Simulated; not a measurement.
The elements of this relaxed trial crystal are hidden behind letters.

```
lattice vectors (Å)
   1.6422   -4.2440    0.0000
   1.6422    4.2440    0.0000
   0.0000    0.0000    3.0536
fractional positions
X 0.8562 0.1438 0.2500
X 0.1438 0.8562 0.7500
Z 0.5582 0.4418 0.2500
Z 0.4418 0.5582 0.7500
```

Computed with DFT PBE, scalar-relativistic, plane waves, PAW. Plane waves to 420 eV, a 16×16×16 mesh through Γ for the 4-atom cell and 0.10 eV Gaussian smearing; no spin polarisation.

- Space group: Cmcm (No. 63)
- Conventional cell: a = 3.284 Å, b = 8.488 Å, c = 3.054 Å
- Volume per atom: 10.64 Å³
- Density: 4.58 g/cm³
- Formation energy: −0.84 eV/atom
- Gap on the 16×16×16 mesh of the 4-atom cell: 0 eV (a metal)

Energies are uncorrected and count from the elements' standard states at the same level.

Q: X is a d-block element of period 4 and Z is a p-block element of period 2. Which elements are they?

A: X = Ti, Z = B, so the formula is TiB, here in the CrB type. Density times volume gives a mean mass of 4.58 × 10.64/1.6605 = 29.3 u per atom, and this set has 29.3 u. Among the elements that the hints allow, noble gases aside, only these give it. Ti is surrounded by 6 B at 2.36–2.37 Å, 1 B at 2.53 Å and 6 Ti at 2.88 Å; B is surrounded by 2 B at 1.82 Å, 6 Ti at 2.36–2.37 Å and 1 Ti at 2.53 Å.

A later test with randomly moved atoms came back to the same energy, though modes that don't fit the test's cell weren't probed.

Wall-clock times with 4 atoms in the input, where recorded: PBE single point (2 runs), 2.8 to 12 s each; PBE cell relaxation, 99 s. They ran on one thread of Intel Xeon Platinum 8259CL (Skylake/Cascade Lake). The times give a sense of scale, and aren't a controlled comparison. The hosts were shared with other jobs. The program was a development build.
